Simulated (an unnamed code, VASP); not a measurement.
**One calculation of TiNi, two programs**

```
Ti Ni
1.0
     3.27928    0.00000    0.00000
    -1.63964    2.83994    0.00000
     0.00000    0.00000    3.21734
Ti Ni
1 1
Direct
  0.00000 0.00000 0.00000
  0.66667 0.33333 0.50000
```

Alike in both runs: functional PBE; k mesh 6 × 6 × 6; occupations gaussian, width 0.1 eV; no spin polarisation.

The unnamed code relaxed the structure, and its values are those at the end. VASP's run is a single point on that final structure, the one shown.

```csv
,VASP,unnamed code
version,VASP 6.6.1,unnamed code
potentials or method,"VASP PAW PBE potentials, release 64 (Ti_sv, Ni)","scalar-relativistic, plane waves, PAW"
plane-wave cutoff (eV),520,420
valence electrons in the cell,22,30
```

```csv
,VASP,unnamed code,unnamed code less VASP
gap on the k mesh at the Fermi level (eV),none,none,-
pressure (GPa),0.0,0.1,+0.15
```

A gap of «none» marks a metal or a gap that the smearing closes. The two sets of potentials don't hold the same shells in valence.

Caveats: the k mesh is coarse (spacing up to 0.37 Å⁻¹), so the values aren't converged. Spin polarisation is off, so any magnetic state and its effect on volume and gap are missing.

Cost of the runs:

- unnamed code: 6.2 s of wall time on 1 thread (processor not recorded), started by `dft run input.yaml --threads 1 --pin off --max-ram 2560MiB --backend cpu --events-out ev --progress --plain --runs-dir out`.

Each run was timed once on a host shared with other jobs, which can slow it. The unnamed code's time covers its whole relaxation, of 6 steps. The unnamed code was a development build. These times show the scale of the cost.
